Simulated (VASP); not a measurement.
A run of VASP 6.6.1 is set up as follows.

File run.py:

```python
from ase.calculators.vasp import Vasp
from ase.io import read
from ase.optimize import BFGS

atoms = read('POSCAR')
calc = Vasp(
    directory='calc',
    xc='r2scan',
    pp='PBE',
    setups='recommended',
    prec='Accurate',
    encut=520,
    ediff=1e-06,
    ismear=0,
    sigma=0.05,
    lreal=False,
    lasph=True,
    nelm=80,
    algo='Normal',
    isif=2,
    lwave=True,
    lcharg=False,
    lmixtau=True,
    kpts=[7, 7, 7],
    gamma=True,
)
atoms.calc = calc
opt = BFGS(atoms, trajectory='relax.traj')
converged = opt.run(fmax=0.005, steps=40)
print('converged:', converged)

print('energy (eV):', atoms.get_potential_energy())
print('free energy (eV):', atoms.get_potential_energy(force_consistent=True))
print('forces (eV/A):')
print(atoms.get_forces())
print('stress (eV/A^3, Voigt):', atoms.get_stress())
print('Fermi level (eV):', calc.get_fermi_level())
print('cell (A, degrees):', atoms.cell.cellpar())
print('volume (A^3):', atoms.get_volume())
print('scaled positions:')
print(atoms.get_scaled_positions())
```

Contents of POSCAR:

```
TiO
1.0
    2.7083400800      0.0000000000      0.0000000000
    0.0000000000      2.7083400800      0.0000000000
    0.0000000000      0.0000000000      2.7083400800
Ti O
1 1
Direct
    0.0027980000      0.0015290000     -0.0073280000
    0.5051680000      0.5000480000      0.4919910000
```

Potentials or basis: VASP PAW PBE potentials, release 64 (Ti_sv, O).

Command:

```sh
$ python run.py
```

Task: What does it give for the band gap on the k mesh?

Result: None (metal or under the smearing width).

Task: What does it give for the energy gained by relaxing?

Result: 0.0 meV/atom.

Final structure:
```
Ti O
1.0
     2.70834    0.00000    0.00000
     0.00000    2.70834    0.00000
     0.00000    0.00000    2.70834
Ti O
1 1
Direct
  0.00398 0.00077 0.99240
  0.50399 0.50081 0.49226
```

Caveat: the PAW data sets were made with another functional, which shifts forces and pressure a little; semilocal functionals often make such compounds metallic where correlation or magnetic order opens a gap, which also shifts bond lengths.

Run time: the r2SCAN relaxation behind this (2 atoms in its input) needed 5.6 min on one MPI rank of Intel Xeon Platinum 8375C (Ice Lake). The host was shared, so the time is rough.
